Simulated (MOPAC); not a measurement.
# MgI2 at PM7: moving one setting at a time, part 2 of 2

Which settings matter? One reference run, then one change at a time; some changes are unwise on purpose.

MOPAC 23.2.5.

## (6) Change: method = PM3

File run.mop:

```
PM3 1SCF GRADIENTS AUX(PRECISION=6) THREADS=1
crystal as a cluster of 3x3x2 conventional cells

Mg 0.000000 1 0.000000 1 0.000000 1
I 0.000000 1 2.400168 1 1.667621 1
I 2.078607 1 1.200084 1 5.205705 1
Mg 0.000000 1 0.000000 1 6.873325 1
I 0.000000 1 2.400168 1 8.540946 1
I 2.078607 1 1.200084 1 12.079030 1
Mg -2.078607 1 3.600252 1 0.000000 1
I -2.078607 1 6.000420 1 1.667621 1
I -0.000000 1 4.800336 1 5.205705 1
Mg -2.078607 1 3.600252 1 6.873325 1
I -2.078607 1 6.000420 1 8.540946 1
I -0.000000 1 4.800336 1 12.079030 1
Mg -4.157213 1 7.200504 1 0.000000 1
I -4.157213 1 9.600672 1 1.667621 1
I -2.078607 1 8.400588 1 5.205705 1
Mg -4.157213 1 7.200504 1 6.873325 1
I -4.157213 1 9.600672 1 8.540946 1
I -2.078607 1 8.400588 1 12.079030 1
Mg 4.157213 1 0.000000 1 0.000000 1
I 4.157213 1 2.400168 1 1.667621 1
I 6.235820 1 1.200084 1 5.205705 1
Mg 4.157213 1 0.000000 1 6.873325 1
I 4.157213 1 2.400168 1 8.540946 1
I 6.235820 1 1.200084 1 12.079030 1
Mg 2.078607 1 3.600252 1 0.000000 1
I 2.078607 1 6.000420 1 1.667621 1
I 4.157213 1 4.800336 1 5.205705 1
Mg 2.078607 1 3.600252 1 6.873325 1
I 2.078607 1 6.000420 1 8.540946 1
I 4.157213 1 4.800336 1 12.079030 1
Mg 0.000000 1 7.200504 1 0.000000 1
I 0.000000 1 9.600672 1 1.667621 1
I 2.078607 1 8.400588 1 5.205705 1
Mg 0.000000 1 7.200504 1 6.873325 1
I 0.000000 1 9.600672 1 8.540946 1
I 2.078607 1 8.400588 1 12.079030 1
Mg 8.314426 1 0.000000 1 0.000000 1
I 8.314426 1 2.400168 1 1.667621 1
I 10.393033 1 1.200084 1 5.205705 1
Mg 8.314426 1 0.000000 1 6.873325 1
I 8.314426 1 2.400168 1 8.540946 1
I 10.393033 1 1.200084 1 12.079030 1
Mg 6.235820 1 3.600252 1 0.000000 1
I 6.235820 1 6.000420 1 1.667621 1
I 8.314426 1 4.800336 1 5.205705 1
Mg 6.235820 1 3.600252 1 6.873325 1
I 6.235820 1 6.000420 1 8.540946 1
I 8.314426 1 4.800336 1 12.079030 1
Mg 4.157213 1 7.200504 1 0.000000 1
I 4.157213 1 9.600672 1 1.667621 1
I 6.235820 1 8.400588 1 5.205705 1
Mg 4.157213 1 7.200504 1 6.873325 1
I 4.157213 1 9.600672 1 8.540946 1
I 6.235820 1 8.400588 1 12.079030 1
Tv 12.471639 1 0.000000 1 0.000000 1
Tv -6.235820 1 10.800756 1 0.000000 1
Tv 0.000000 1 0.000000 1 13.746651 1
```

Command:

```console
> mopac run.mop
```

Output, shortened:

```text
[...]
           Empirical Formula: Mg18 I36  =    54 atoms
[...]
     SCF FIELD WAS ACHIEVED
[...]
                                                       MOPAC v23.2.5 Linux
          FINAL HEAT OF FORMATION =       1319.44650 KCAL/MOL =    5520.56416 KJ/MOL
          H.o.F. per unit cell    =         73.30258 KCAL, for 18 unit cells, unit cell = Mg1 I2
          GRADIENT NORM           =        650.61461          =       88.53743 PER ATOM
          IONIZATION POTENTIAL    =          8.461914 EV
          HOMO LUMO ENERGIES (EV) =         -8.462 -2.795
          NO. OF FILLED LEVELS    =        144
          MOLECULAR WEIGHT        =       5006.0520         POINT GROUP:  C1
          VOLUME OF UNIT CELL     =       1851.717 CUBIC ANGSTROMS
          DENSITY                 =          4.489 GRAMS/CC
                              A   =         12.472 ANGSTROMS
                              B   =         12.472 ANGSTROMS
                              C   =         13.747 ANGSTROMS
[...]
              NET ATOMIC CHARGES AND DIPOLE CONTRIBUTIONS
  ATOM NO.   TYPE          CHARGE      No. of ELECS.   s-Pop       p-Pop
    1         Mg           1.041028        0.9590     0.46754     0.49143
    2          I          -0.520547        7.5205     1.74670     5.77385
    3          I          -0.520483        7.5205     1.74637     5.77411
    4         Mg           1.041023        0.9590     0.46754     0.49143
    5          I          -0.520560        7.5206     1.74674     5.77382
    6          I          -0.520478        7.5205     1.74638     5.77409
    7         Mg           1.041026        0.9590     0.46756     0.49142
    8          I          -0.520505        7.5205     1.74647     5.77404
    9          I          -0.520531        7.5205     1.74661     5.77392
   10         Mg           1.041021        0.9590     0.46756     0.49142
   11          I          -0.520518        7.5205     1.74651     5.77401
   12          I          -0.520527        7.5205     1.74662     5.77391
[...]
 * JOB ENDED NORMALLY *
[...]
```

Wall time 3.1 s (1 thread of Arm Neoverse V1, shared host); peak memory 0.02 GiB.

Totals of another method or basis aren't compared here. The energy is far off (a heat of formation of +24 kcal/mol an atom): the parameters don't suit this compound.

## (7) Change: CHARGE = 2

run.mop, as its differences from that of step 6:

```diff
@@ -1,2 +1,2 @@
-PM3 1SCF GRADIENTS AUX(PRECISION=6) THREADS=1
+PM7 1SCF CHARGE=2 GRADIENTS AUX(PRECISION=6) THREADS=1
 crystal as a cluster of 3x3x2 conventional cells
```

Command:

```console
> mopac run.mop
```

Output:

```text
[... start of the log left out ...]
                              PM7 CALCULATION RESULTS

 *******************************************************************************
 *  PM7        - The PM7 Hamiltonian to be used
 *
 *
 *
 *                 CHARGE ON SYSTEM = +2
 *
 *
 *

          INFINITE SYSTEMS MUST HAVE A ZERO CHARGE ON THE UNIT CELL

          Unit cell has a charge. Correct fault and re-submit
 *
 *  Errors detected in keywords.  Job stopped here to avoid wasting time.
 *
 *******************************************************************************

 ******************************************************************************
 *                                                                            *
 *     Error and normal termination messages reported in this calculation     *
 *                                                                            *
 * Unit cell has a charge. Correct fault and re-submit                        *
 * JOB ENDED NORMALLY                                                         *
 *                                                                            *
 ******************************************************************************

 TOTAL JOB TIME:             0.00 SECONDS

 == MOPAC DONE ==
```

Wall time 0.05 s (1 thread of Arm Neoverse V1, shared host); peak memory 0.014 GiB.

The program refused the job: «Unit cell has a charge. Correct fault and re-submit».

## (8) Change: cluster = 1x1x1

File run.mop:

```
PM7 1SCF GRADIENTS AUX(PRECISION=6) THREADS=1
crystal as a cluster of 1x1x1 conventional cells

Mg 0.000000 1 0.000000 1 0.000000 1
I 0.000000 1 2.400168 1 1.667621 1
I 2.078607 1 1.200084 1 5.205705 1
Tv 4.157213 1 0.000000 1 0.000000 1
Tv -2.078607 1 3.600252 1 0.000000 1
Tv 0.000000 1 0.000000 1 6.873325 1
```

Command:

```console
> mopac run.mop
```

Output:

```text
[... start of the log left out ...]
     1        Mg          0.0000      0.0000      0.0000
     2         I          0.0000      2.4002      1.6676
     3         I          2.0786      1.2001      5.2057

 General Reference for PM7:
 "Optimization of Parameters for Semiempirical Methods VI: More Modifications to the
 NDDO Approximations and Re-optimization of Parameters", J. J. P. Stewart, J. Mol. Mod., 1:32, 19 (2013)

           Empirical Formula: Mg I2  =     3 atoms

          Translation vector length 1:    4.157 Angstroms
          Translation vector length 2:    4.157 Angstroms
          Translation vector length 3:    6.873 Angstroms

          Distance between faces 2 and 3 is unreasonably small: 3.600 Angstroms, min: 4.000
          Distance between faces 1 and 3 is unreasonably small: 3.600 Angstroms, min: 4.000

          One or more translation vectors are unreasonably small
          To over-ride this safety check, add keyword 'GEO-OK'

 ******************************************************************************
 *                                                                            *
 *     Error and normal termination messages reported in this calculation     *
 *                                                                            *
 * One or more translation vectors are unreasonably small                     *
 * JOB ENDED NORMALLY                                                         *
 *                                                                            *
 ******************************************************************************

 TOTAL JOB TIME:             0.00 SECONDS

 == MOPAC DONE ==
```

It took 0.05 s on 1 thread of Arm Neoverse V1, shared host; peak memory 0.014 GiB.

The program refused the job.

## (9) Change: cluster = 4x4x3

File run.mop:

```
PM7 1SCF GRADIENTS AUX(PRECISION=6) THREADS=1
crystal as a cluster of 4x4x3 conventional cells

Mg 0.000000 1 0.000000 1 0.000000 1
I 0.000000 1 2.400168 1 1.667621 1
I 2.078607 1 1.200084 1 5.205705 1
Mg 0.000000 1 0.000000 1 6.873325 1
I 0.000000 1 2.400168 1 8.540946 1
I 2.078607 1 1.200084 1 12.079030 1
Mg 0.000000 1 0.000000 1 13.746651 1
I 0.000000 1 2.400168 1 15.414271 1
I 2.078607 1 1.200084 1 18.952355 1
Mg -2.078607 1 3.600252 1 0.000000 1
[... 133 more atoms ...]
I 8.314426 1 12.000840 1 18.952355 1
Tv 16.628852 1 0.000000 1 0.000000 1
Tv -8.314426 1 14.401008 1 0.000000 1
Tv 0.000000 1 0.000000 1 20.619976 1
```

Command:

```console
> mopac run.mop
```

Output, shortened:

```text
[...]
           Empirical Formula: Mg48 I96  =   144 atoms
[...]
     SCF FIELD WAS ACHIEVED
[...]
                                                       MOPAC v23.2.5 Linux
          FINAL HEAT OF FORMATION =      -3712.19971 KCAL/MOL =  -15531.84358 KJ/MOL
          H.o.F. per unit cell    =        -77.33749 KCAL, for 48 unit cells, unit cell = Mg1 I2
          GRADIENT NORM           =        592.04266          =       49.33689 PER ATOM
          IONIZATION POTENTIAL    =          9.552904 EV
          HOMO LUMO ENERGIES (EV) =         -9.553 -0.199
          NO. OF FILLED LEVELS    =        384
          MOLECULAR WEIGHT        =      13349.4720         POINT GROUP:  C1
          VOLUME OF UNIT CELL     =       4937.912 CUBIC ANGSTROMS
          DENSITY                 =          4.489 GRAMS/CC
                              A   =         16.629 ANGSTROMS
                              B   =         16.629 ANGSTROMS
                              C   =         20.620 ANGSTROMS
[...]
              NET ATOMIC CHARGES AND DIPOLE CONTRIBUTIONS
  ATOM NO.   TYPE          CHARGE      No. of ELECS.   s-Pop       p-Pop       d-Pop
    1         Mg           0.938876        1.0611     0.68337     0.37775
    2          I          -0.469438        7.4694     1.89596     5.56882     0.00465
    3          I          -0.469438        7.4694     1.89596     5.56882     0.00465
    4         Mg           0.938876        1.0611     0.68337     0.37775
    5          I          -0.469438        7.4694     1.89596     5.56882     0.00465
    6          I          -0.469438        7.4694     1.89596     5.56882     0.00465
    7         Mg           0.938876        1.0611     0.68337     0.37775
    8          I          -0.469438        7.4694     1.89596     5.56882     0.00465
    9          I          -0.469438        7.4694     1.89596     5.56882     0.00465
   10         Mg           0.938876        1.0611     0.68337     0.37775
   11          I          -0.469438        7.4694     1.89596     5.56882     0.00465
   12          I          -0.469438        7.4694     1.89596     5.56882     0.00465
[...]
 * JOB ENDED NORMALLY *
[...]
```

Run time: 24 s. Hardware: 1 thread of Arm Neoverse V1, shared host; peak memory 0.28 GiB.

Against the reference run the gap moves by +0.01 eV and the energy by -2.0 meV/atom. Another cluster folds other k-points onto the zone centre, and changes which images the real-space sums reach.

## (10) Results

The summary covers parts 1 to 2.

| change | ends | gap (eV) | energy (meV/atom) | pressure (GPa) | time |
| --- | --- | --- | --- | --- | --- |
| none | converged | 9.35 | 0 | – | 4.6 s |
| CUTOFP = 40 | converged | -0.02 | +3.1 | – | 5.8 s |
| method = MNDOD | converged | -2.08 | – | – | 6.8 s |
| method = PM6-D3H4 | converged | -3.44 | – | – | 5.9 s |
| method = PM3 | converged | -3.68 | – | – | 3.1 s |
| CHARGE = 2 | refused | – | – | – | 0.05 s |
| cluster = 1x1x1 | refused | – | – | – | 0.05 s |
| cluster = 4x4x3 | converged | +0.01 | -2.0 | – | 24 s |

The first row holds values, the others changes from it. Keys are the program's: temperature in eV (tblite) or K (CP2K), cutoffs in Ry, CUTOFP in Å. Among the numerical settings, CUTOFP = 40 moves the energy most (+3.1 meV/atom). 2 of the 7 changes gave no result. The changed runs test settings; they are no properties of the crystal.
